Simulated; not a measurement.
## Be started on a Ga site in zincblende GaP, 64 atoms, charge −1

All numbers come from an electronic-structure code (PAW, plane waves, no spin–orbit coupling) at the single k point (¼, ¼, ¼) without its symmetry partners. The atoms were relaxed with PBEsol in a fixed cell; other functionals are single points on those atoms unless said otherwise. The valence top and gap of the host come from its small cell on a dense mesh, with the band extrema sought between the mesh points, lined up by the mean potential, PBEsol gap 1.45 eV, HSE06 gap 2.24 eV. The charge correction uses an assumed dielectric constant of 11.1.

Cell: a = 10.877 Å, b = 10.877 Å, c = 10.877 Å, α = 90.00°, β = 90.00°, γ = 90.00°.

Nearest atoms after relaxation, from the placed atom (for vacancies from the middle of the vacant sites): P at 2.20 Å, P at 2.20 Å, P at 2.20 Å, P at 2.20 Å.

Chemical potentials μ are those of reference phases of the elements at zero temperature by the same functional (the usual solids, diamond for C, grey Sn, and the molecules H2, N2, O2, F2, Cl2, Br2 and S8).

| functional | E(defect) − E(host) − Σ nμ + q·E_VBM (eV) | monopole (eV) | alignment (eV) | formation energy at E_F = VBM (eV) | moment (μB) | wall time, shared host |
| --- | --- | --- | --- | --- | --- | --- |
| PBEsol | 0.56 | 0.17 | 0.05 | 0.78 | 0 (no spin) | 54 s on 8 threads of Platinum 8375C (relaxation) |
| HSE06 | 0.97 | 0.17 | 0.06 | 1.20 | 0 (no spin) | 4.9 min on 8 threads of Platinum 8375C |

Q: How does the monopole term follow by hand for this cubic cell?

A: q²·α·e²/(4πε₀)/(2εL) with the Madelung constant α = 2.837 and e²/4πε₀ = 14.40 eV·Å: 1 × 2.837 × 14.40 / (2 × 11.1 × 10.877) = 0.17 eV.

HSE06 one-electron levels near the gap (the ten most localised at most), from the host's valence top, not corrected for the charge's images:

| level (eV) | spin | filling | atoms sharing it | element of the atom with most weight |
| --- | --- | --- | --- | --- |
| -0.30 | both | 2.00 | 51.3 | spread |
| -0.30 | both | 2.00 | 51.4 | spread |
| 2.52 | both | 0.00 | 62.7 | spread |
| 2.52 | both | 0.00 | 62.7 | spread |

All elements are taken at their own reference at once; growth conditions shift these energies, within the limits that competing phases set.

One k point and a cell of this size can leave errors of several tenths of an eV in such numbers.
